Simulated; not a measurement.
Relaxed sheet of LaGe₂:

```
CELL_PARAMETERS angstrom
4.03636 0.00000 0.00000
-2.01818 3.49559 0.00000
0.00000 0.00000 30.00000
ATOMIC_POSITIONS crystal
La 0.00000 0.00000 0.57497
Ge 0.33333 0.66667 0.51374
Ge 0.66667 0.33333 0.47796
```

These are results of DFT PBE+D3(BJ), scalar-relativistic, plane waves, PAW, not measurements. Plane waves to 420 eV, a k mesh through Γ of 12×12×1 on the computed 3-atom cell and Gaussian smearing (0.10 eV); no spin polarisation. No periodic images along c.

Atoms relax at each strain; gaps are the least on the k mesh and, where one was run, the band path; stress is positive in compression; a small gap beside an unstrained semimetal counts as not resolved, since a crossing can lie between the k points. Unstrained, the gap is none (metal or semimetal) and the thickness 2.910 Å.

Q: How does it respond to biaxial strain?

A: 
```tsv
strain (%)	ΔE (meV/cell)	σxx (N/m)	σyy (N/m)	gap	thickness (Å)
-4	97.7	2.95	2.95	none (metal or semimetal)	3.019
-2	22.9	1.34	1.34	none (metal or semimetal)	2.963
+2	19.2	-1.03	-1.03	none (metal or semimetal)	2.860
+4	71.0	-1.75	-1.75	none (metal or semimetal)	2.813
+7	187.4	-2.37	-2.37	none (metal or semimetal)	2.771
```

Spin-orbit coupling is left out, which matters for the bands of heavy elements. Empty f levels come out too low without a Hubbard U and can form the conduction band's edge or flat bands above it. The sheet is a generated trial structure of the MX2ene type, which may not exist.

The stresses at ±2 % give slopes of 59 (xx) and 59 N/m (yy), which are C11 + C12 and C22 + C12 of the sheet. The energy agrees: (ΔE₊ + ΔE₋)/(ε²·A) with A = 14.11 Å² is 119 N/m, against their sum of 119 N/m. Compression by 2 % costs more than stretching (23 against 19 meV), the usual anharmonicity of bonds.

Wall-clock times with 3 atoms in the input, where recorded: PBE+D3(BJ) relaxation (5 runs), 44 s to 2.6 min each; PBE+D3(BJ) cell relaxation, 67 s. They ran on 2 threads of Arm Neoverse V1. Launch command: `dft run input.yaml --threads 2 --pin off --max-ram 5632MiB --backend cpu --events-out ev --progress --plain --runs-dir out`. This isn't a like-for-like benchmark. The hosts were shared, so the times are rough. The program was a development build.
